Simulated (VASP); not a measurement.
In ZrN (rock salt type) the Zr atom of the primitive cell, with all its periodic images, is moved by 0.06 Å along [111].

```yaml
crystal:
  lattice:
    - [0.00000, 2.30000, 2.30000]
    - [2.30000, 0.00000, 2.30000]
    - [2.30000, 2.30000, 0.00000]
  atoms:
    - { symbol: Zr, position: [0.00753, 0.00753, 0.00753] }
    - { symbol: N, position: [0.50000, 0.50000, 0.50000] }
```
Lattice in Å, positions in fractions of it.

Computed with PBE, plane waves, standard recommended PAW potentials (VASP 6.6.1).

Cutoff 520 eV; orbitals from an earlier step on the same cell; potentials Zr_sv N; PREC = Accurate; k-mesh 4×4×4 Γ-centred; Fermi–Dirac smearing of 0.1 eV; no spin polarisation.

What force results?

The force on it along the displacement is -0.6173 eV/Å, a force constant of 10.29 eV/Å².

```json
{"atom": "Zr1", "Fx (eV/Å)": "-0.3564", "Fy (eV/Å)": "-0.3564", "Fz (eV/Å)": "-0.3564"}
{"atom": "N2", "Fx (eV/Å)": "0.3564", "Fy (eV/Å)": "0.3564", "Fz (eV/Å)": "0.3564"}
```

The k-mesh is coarse, so these values belong to this mesh and can lie far from the converged ones.

Timing: the VASP run behind this (2 atoms in its input) took 3.6 s of wall time on one MPI rank (processor not recorded). The command was `vasp_std`. The host was shared with other jobs, which can slow a run.
